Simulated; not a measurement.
A crystal relaxed with r2SCAN has space group P3m1 (No. 156) and a = 3.751 Å, c = 10.781 Å.

```tsv
atom	site	x	y	z
Xx	1b	0.3333	0.6667	0.0037
Y	1b	0.3333	0.6667	0.4864
Y	1c	0.6667	0.3333	0.2203
Y	1c	0.6667	0.3333	0.7555
N	1b	0.3333	0.6667	0.1808
N	1b	0.3333	0.6667	0.6990
N	1c	0.6667	0.3333	0.4343
N	1c	0.6667	0.3333	0.9701
```

With r2SCAN the valence top lies at L and the conduction bottom at Γ, 1.15 eV higher; the smallest vertical gap, at Γ, is 1.62 eV. HSE06 gives an indirect gap of 1.80 eV, from L to Γ; the least direct gap is 2.25 eV at Γ. With PBE the valence top lies at L and the conduction bottom at Γ, 0.90 eV higher; the smallest vertical gap, at Γ, is 1.36 eV. Meshes: r2SCAN 12×12×4, HSE06 6×6×2, PBE 12×12×4. r2SCAN's ε∞ is 6.5 along x and y, 6.2 along z.

Question: Which element is Xx?
A. In
B. Ga
C. B
D. Tl

Answer: B. Xx is Ga: Y3GaN4, ordered on the wurtzite lattice (P3m1) with 8 atoms a cell. Ga has 4 N at 1.91–2.20 Å; Y has 4 N at 2.24–2.29 Å; Y has 5 N at 2.21–2.70 Å; Y has 4 N at 2.25–2.31 Å; N has 1 Ga at 1.91 Å and 3 Y at 2.21 Å; N has 4 Y at 2.25–2.29 Å; N has 4 Y at 2.24–2.31 Å; N has 3 Ga at 2.20 Å and 2 Y at 2.31–2.70 Å.

Spin-unpolarised throughout. Whether this structure exists isn't addressed.

Spin-orbit coupling is left out.

The meshes of the hybrids are coarse, so their gaps aren't converged to the digits shown.

Cost: 7 timed runs behind this (inputs of 8 atoms) took 15 s to 3.8 min of wall time each (median 60 s), on 4 threads of Arm Neoverse V2. For example: PBE band structure, 15 s; r2SCAN single point, 19 s; r2SCAN relaxation, 49 s; PBE relaxation, 60 s; HSE06 single point, 2 min. Each time covers all that its run computed. The hosts were shared, and the program was a development build.
